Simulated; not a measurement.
Theory: DFT PBE, scalar-relativistic, plane waves, PAW. Cutoff 420 eV, Γ-centred meshes of about 0.25 Å⁻¹ or finer for metals and 0.3 Å⁻¹ for insulators (2π included), Gaussian smearing. Collinear spin where magnetic atoms keep a moment.

Temperature and zero-point effects are left out.

Two forms of Mo5Rh were relaxed alike.

A. (ferromagnetic moments up to 0.3 μB)

```xyz
6
Lattice="4.4451 0.0000 0.0000 -2.2226 3.8496 0.0000 0.0000 0.0000 5.4596" Properties=species:S:1:pos:R:3 pbc="T T T"
Mo    0.0000    0.0000    2.7298
Mo    0.0000    2.5664    1.7794
Mo    0.0000    2.5664    4.4660
Mo    2.2226    1.2832    3.6802
Mo    2.2226    1.2832    0.9936
Rh    0.0000    0.0000    0.0000
```

B. (no moments)

```xyz
6
Lattice="3.1680 0.0000 0.0000 0.0000 3.1680 0.0000 0.0000 0.0000 9.3311" Properties=species:S:1:pos:R:3 pbc="T T T"
Mo    0.0000    0.0000    3.0843
Mo    1.5840    1.5840    1.5924
Mo    1.5840    1.5840    4.6656
Mo    0.0000    0.0000    6.2468
Mo    1.5840    1.5840    7.7387
Rh    0.0000    0.0000    0.0000
```

Question: Which would you expect to be lower, and how large is the difference?

Answer: B is lower, by 8 meV/atom. A has Mo and Rh ordered on bcc sites, space group P-3m1 (No. 164), 15.6 Å³/atom and no gap on its mesh; B has Mo and Rh ordered on bcc sites, space group P4/mmm (No. 123), 15.6 Å³/atom and no gap. Counting all near atoms (those within 1.25 times the shortest distance at each site; a plus sign parts nearer from farther groups), A and B both have Mo 8+6, Rh 8+6. Their magnetic states differ too. Even the lower one lies +0.10 eV/atom against the reference forms of the elements (uncorrected), so neither is stable at this level. Both come from trial cells of a structure search, whose lowest cell (P4/nmm, 15.6 Å³/atom) lies 95 meV/atom below the lower of the two.

The k mesh leaves some 4 meV/atom of noise in the energy of each metallic cell. Another magnetic order may lie lower. Trial moments fell under 0.15 μB along the way in P4/mmm; another start might hold them. Cells relaxed within their symmetry can be saddle points. Some candidate types were left out of the draw beforehand, so a known form may be missing.

Wall-clock times, where recorded: PBE single point (6 atoms), 23 s; PBE cell relaxation (3 runs, 6 to 12 atoms), 1.8 to 6.7 min each. They ran on one thread of Intel Xeon Platinum 8259CL (Skylake/Cascade Lake). Launch command: `dft run input.yaml --threads 1 --pin off --max-ram 2560MiB --backend cpu --events-out ev --progress --plain --runs-dir out`. Each time covers all that its run computed. The hosts were shared, so the times are rough. The program was a development build.
